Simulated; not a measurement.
## A strain series on Mg2Ge (antifluorite): xy shear, engineering strain (angle)

Mg2Ge (antifluorite), relaxed with r2SCAN, then strained (xy shear, engineering strain (angle); angles, axes as in the cell below) with the atoms relaxed again within the symmetry that is left. It is cubic, Fm-3m (No. 225); conventional cell a = 6.366 Å, 21.50 Å³ an atom. Ge is surrounded by 8 Mg at 2.76 Å; Mg is surrounded by 4 Ge at 2.76 Å. The values are computed, spin-unpolarised, and not measurements.

```
CELL_PARAMETERS angstrom
0.00000 3.18310 3.18310
3.18310 0.00000 3.18310
3.18310 3.18310 0.00000
ATOMIC_POSITIONS crystal
Ge 0.00000 0.00000 0.00000
Mg 0.25000 0.25000 0.25000
Mg 0.75000 0.75000 0.75000
```

Gaps are the least over each mesh (r2SCAN 8×8×8, HSE06 6×6×6 when unstrained) and the special points, which keep their unstrained names; stress is the change from the unstrained cell, compression positive.

```tsv
strain (%)	gap, r2SCAN (eV)	gap, HSE06 (eV)	edges, HSE06	xy stress, r2SCAN (GPa)	energy rise, r2SCAN (meV/atom)
-3.13	0.273	0.347	Γ → X	+1.52	3.2
-3.0	0.282	0.356	Γ → X	+1.46	2.9
-1.04	0.399	0.474	Γ → X	+0.50	0.4
0.0	0.438	0.512	Γ → X	0.00	0.0
+3.2	0.268	0.342	Γ → X	-1.55	3.3
```

Spin-orbit coupling is left out.

The meshes of the hybrids are coarse, so their gaps aren't converged to the digits shown.

Wall time of the runs with 3 atoms in the input: r2SCAN single point (5 runs), 1.4 to 8.4 s each; HSE06 single point (5 runs), 25 to 71 s each. They ran on 4 threads of Intel Xeon 6975P-C (Granite Rapids), where recorded. This isn't a like-for-like benchmark. Some hosts were shared with other jobs. The program was a development build.
